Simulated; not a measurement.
An input:

```yaml
crystal:
  lattice:
    - [-2.4185932053, 2.4185932053, 1.3205518901]
    - [2.4185932053, -2.4185932053, 1.3205518901]
    - [2.4185932053, 2.4185932053, -1.3205518901]
  atoms:
    - { symbol: Pd, position: [0.0, 0.0, 0.0], spin: 0.5 }
    - { symbol: Pd, position: [0.75, 0.25, 0.5], spin: 0.5 }
hamiltonian:
  xc: revpbe
  pseudopotentials:
    kind: paw
    paw:
      Pd: "pseudopotentials/Pd.paw"
basis:
  ecutwfc: 420
  fft_grid_basis: typed
kpoints:
  mp_grid: { grid: [13, 13, 9], shift: [0, 0, 0] }
magnetization:
  spin_polarized: true
scf:
  occupations: { method: fermi_dirac, width: 0.05 }
relax:
  max_steps: 60
  f_tol: 0.01
  cell: {}
output:
  write_density: true
  write_potential: true
  elf: true
  volumetric_format: npy
```

and its output:

```
Warning: crystal.symmetry: narrowed to the stabiliser of the k-point mesh — unitary ops 16 → 4; excluded 12 operations that carry a point of the 13×13×9 mesh (shift [0, 0, 0]) off the mesh (the run samples exactly the mesh kpoints.mp_grid names, as under crystal.symmetry.detect: false, and its converged state has the mesh's symmetry, not the crystal's; ε∞, the Born charges and the force constants of a linear response (`dielectric:` by the response, `phonons.method: dfpt`) are averaged over those of the crystal's operations that the state keeps within a tolerance, where `mesh_tensors`, `unaveraged_element` or `gamma_mean_max_change_ev_ang2` stands beside them; a row that `dielectric.field_direction` solves alone is averaged likewise, with nothing beside; a Γ-centred mesh of equal divisions is mapped onto itself by every operation and keeps the whole group, as does a half-shifted one under kpoints.further_shifts: images)
Engine: dft, x86_64-unknown-linux-gnu
Pseudopotentials: kind: paw
Pseudopotential: Pd, paw, valence charge 18, recommended cutoff 420 eV (normal) 
Functional definition: revPBE
  parameter kappa = 1.245
  parameter beta = 0.06672455060314922
  exchange = pbe_x(kappa = kappa, mu = beta*pi^2/3)
  correlation = pbe_c(beta = beta)
Crystal: 2 atoms, lattice volume = 30.899 Å³
Basis set: ecut = 420 eV, 601 PW (Γ), exchange–correlation on 50×50×50 points (8 copies of the dense FFT grid, shifted against one another)
Bands: 23, of which v1, the nominal top of the filled ones, is band 18 counted from 1 (17 counted from 0)
Symmetry: 4 space group operations
k-points: 413 of 1521
Non-local potential: Pd, projectors of the file, l = 0: 2, l = 1: 2, l = 2: 2, l = 3: 1
PAW form: soft (Blöchl's): semilocal exchange-correlation on the pseudo side does not see the compensation charge
PAW frozen core: Pd, regenerated for the run's functional, and the local potential with it (the file was generated under x = pbe(κ = 0.804, μ = 0.2195149727645171), c = pbe(β = 0.06672455060314922))
PAW one-centre angular grid: Pd, 590 points (default); XC on 64 Gauss nodes
Initial density: superposition of atomic densities (chi_scale 0.1, normalization cell)
Starting moments: Σ|m| = 1 μB on 2 of 2 sites
Initial wavefunctions: pseudopotential atomic-orbital guess
Functional: x = revpbe(κ = 1.245, μ = 0.2195149727645171), c = pbe(β = 0.06672455060314922)
SCF iter   1: F=—  HF=-13957.364286 eV  |F-HF|=—  |Δ(HF+E_count)|=         —  Δρ=8.82e-2 (↑8.82e-2 ↓5.61e-2)  dr2=6.15e0  dr2_m=1.28e-1  M=0.405 μB ∫|m|=0.407 μB  β_m=0.30  ethr=3.10e-3  ⟨swp⟩=5.3  Hψ=78693  notcnv=0
spin=Collinear: Kerker preconditioning applied to the charge; magnetization (m = ρ↑ − ρ↓) channel mixes plain (no charge-response kernel on spin).
SCF iter   2: F=—  HF=-13956.335276 eV  |F-HF|=—  |Δ(HF+E_count)|=    1.03e0  Δρ=5.52e-2 (↑5.52e-2 ↓3.25e-2)  dr2=2.14e0  dr2_m=8.57e-2  M=0.320 μB ∫|m|=0.333 μB  β_m=0.30  ethr=3.10e-3  ⟨swp⟩=2.7  Hψ=38565  notcnv=0  defer=197
SCF iter   3: F=—  HF=-13955.824126 eV  |F-HF|=—  |Δ(HF+E_count)|=   5.11e-1  Δρ=2.25e-2 (↑1.75e-2 ↓2.25e-2)  dr2=1.08e-1  dr2_m=5.90e-2  M=0.249 μB ∫|m|=0.267 μB  β_m=0.30  ethr=3.10e-3  ⟨swp⟩=2.1  Hψ=31164  notcnv=0  defer=197
SCF iter   4: F=—  HF=-13955.833195 eV  |F-HF|=—  |Δ(HF+E_count)|=   9.07e-3  Δρ=1.22e-2 (↑1.22e-2 ↓1.16e-2)  dr2=4.88e-3  dr2_m=3.84e-2  M=0.206 μB ∫|m|=0.226 μB  β_m=0.30  ethr=3.01e-4  ⟨swp⟩=2.0  Hψ=42680  notcnv=0  defer=262
SCF iter   5: F=—  HF=-13955.839619 eV  |F-HF|=—  |Δ(HF+E_count)|=   6.42e-3  Δρ=9.78e-3 (↑9.65e-3 ↓9.78e-3)  dr2=2.19e-3  dr2_m=2.53e-2  M=0.172 μB ∫|m|=0.191 μB  β_m=0.30  ethr=1.36e-5  ⟨swp⟩=1.4  Hψ=21971  notcnv=0  defer=262
SCF iter   6: F=—  HF=-13955.844225 eV  |F-HF|=—  |Δ(HF+E_count)|=   4.61e-3  Δρ=7.81e-3 (↑7.81e-3 ↓7.61e-3)  dr2=6.61e-5  dr2_m=1.68e-2  M=0.144 μB ∫|m|=0.162 μB  β_m=0.30  ethr=6.07e-6  ⟨swp⟩=2.4  Hψ=30881  notcnv=0  defer=262
...
basis re-selected at this cell: Δ(F+E_penalty+E_count) = -7.035e-6 eV, ΔP = -0.001 GPa vs the last step (what re-selecting the basis moved, of the pressure what is left beyond the Pulay correction that the steps carried, after the strain that the cell walked since its last selection, with what the two solves' SCF thresholds leave and, on support functions, any second-order correction that the steps lacked; it is no measure of the basis error at this ecutwfc). This SCF's stress stands 3.99e-2 GPa from its target on what of the cell is left free (relax.cell.stress_tol is 5.00e-2 GPa) and its largest allowed force component is 1.31e-3 eV/Å (relax.f_tol is 1.00e-2 eV/Å): within both
SCF converged after 3 iterations
Magnetization: -0.0000 μB (18.0000 up, 18.0000 down)
Absolute magnetization: 0.0000 μB (∫|ρ↑−ρ↓|, with the PAW one-centre terms)
Spin contamination: 0.0000 ħ² per cell (⟨S²⟩ above its minimum at these occupations)
Per-site moments (μB) at R_I (Å): [(-5.653479911665268e-6, 1.1175242447747866), (-5.653479911604785e-6, 1.1175242447747866)]
Free energy (F): -13956.425243 eV
Harris-Foulkes:  -13956.425243 eV  (|F-HF|=2.11e-10)
Internal energy: -13956.396578 eV  (E = F + TS)
E sigma→0 (E₀):  -13956.410910 eV
Entropy (-TS):   -0.028665 eV (-14.333 meV/atom)
Fermi energy:    17.283701 eV
--- Per-component energies (eV) ---
  E_band       = -355.288081
  E_kinetic    = 1026.275463
  E_local      = -3878.391291  (includes V_loc(G=0)·N_el)
  E_nonlocal   = 433.628345
  E_hartree    = 1571.771868
  E_xc         = -336.607603
  E_vxc        = -421.686732  (∫ρ·V_xc dr)
  E_paw        = -7511.684945  (= ΣΔE_a)
  E_vpaw       = -658.657946  (= ΣTr[D̂ρ^β])
  E_aug_tail   = 0.000451  (compensation charges beyond the density's cutoff)
  E_ewald      = -5261.232542
  E_core_change = -0.156323  (= ΣΔE_core)
  E_smearing   = -0.028665  (= −TS)
  E_closure    = 0.000000  (closes the sum)
  Σ components = -13956.425243   (vs F -13956.425243, Δ=0.00e0)
--- Forces (eV/Å), atoms counted from 1 ---
  atom   1  Pd     0.00131486    -0.00131486     0.00000000
  atom   2  Pd    -0.00131486     0.00131486     0.00000000
  max |Σ_I F_I| component: 0.00e0 eV/Å
--- Stress (GPa, compression-positive) ---
       -0.028452       0.011444       0.000278
        0.011444      -0.028452       0.000278
        0.000278       0.000278      -0.019574
  P = ⅓ Tr σ = -0.0255 GPa (-0.255 kbar)
--- Band table (eV; the first three rows and the last of 826) ---
  k-point 0 ↑: bands = ["-66.6351", "-66.5897", "-32.5078", "-32.2774", "-32.2174", "-32.1864", "-32.1828", "-32.1765", "10.8942", "12.5202", "13.1577", "13.6685", "14.8638", "15.1985", "15.9503", "16.4415", "16.8519", "17.0769", "17.5838", "19.2146", "24.7382", "31.4963", "35.0093"]
  k-point 1 ↑: bands = ["-66.6314", "-66.5887", "-32.4954", "-32.3023", "-32.2142", "-32.2136", "-32.1850", "-32.1839", "11.1946", "12.7932", "13.2021", "13.7498", "14.7508", "15.3394", "15.9017", "16.2591", "16.7007", "16.9153", "17.0147", "20.3874", "24.7459", "29.7732", "35.0380"]
  k-point 2 ↑: bands = ["-66.6215", "-66.5866", "-32.4603", "-32.3641", "-32.2921", "-32.2061", "-32.2059", "-32.1821", "11.9993", "13.2598", "13.5311", "13.9012", "14.5199", "15.4888", "15.7293", "15.8894", "16.0202", "16.9289", "16.9944", "22.3164", "24.8415", "26.7638", "34.0172"]
  k-point 412 ↓: bands = ["-66.5934", "-66.5922", "-32.5255", "-32.5220", "-32.2579", "-32.2516", "-32.1894", "-32.1774", "12.6592", "12.7053", "13.7868", "14.0645", "15.6873", "15.7225", "16.3589", "16.6773", "17.0324", "17.3898", "18.0978", "18.7888", "24.0519", "24.4203", "33.0069"]
--- Relaxed structure (26 steps of the walk, 25 accepted, 3 SCFs on fresh bases) ---
  F+E_penalty+E_count = -13956.42524304 eV   max|allowed force component| = 1.315e-3 eV/Å   (the final SCF, on the basis selected at the relaxed cell)
  cell:  # Å, volume = 32.8194 Å³
    - [-2.933097874781307, 3.339179055936853, 1.3237907841289573]
    - [3.339179055936853, -2.933097874781307, 1.3237907841289573]
    - [1.8873462163362384, 1.8873462163362384, -0.5800523571076388]
  atoms:
    - { symbol: Pd, position: [0.007967805403927093, -0.007967805403927093, 0.0] }
    - { symbol: Pd, position: [0.7420321945960727, 0.25796780540392716, 0.5] }
```

Command:

```sh
dft run input.yaml --threads 2 --pin off --max-ram 5120MiB --backend cpu --events-out ev --progress --plain --runs-dir out
```

On 2 threads of Intel(R) Xeon(R) Gold 6455B (Sapphire Rapids) (shared host) this took about 280 s of wall time and 550 s of CPU time.
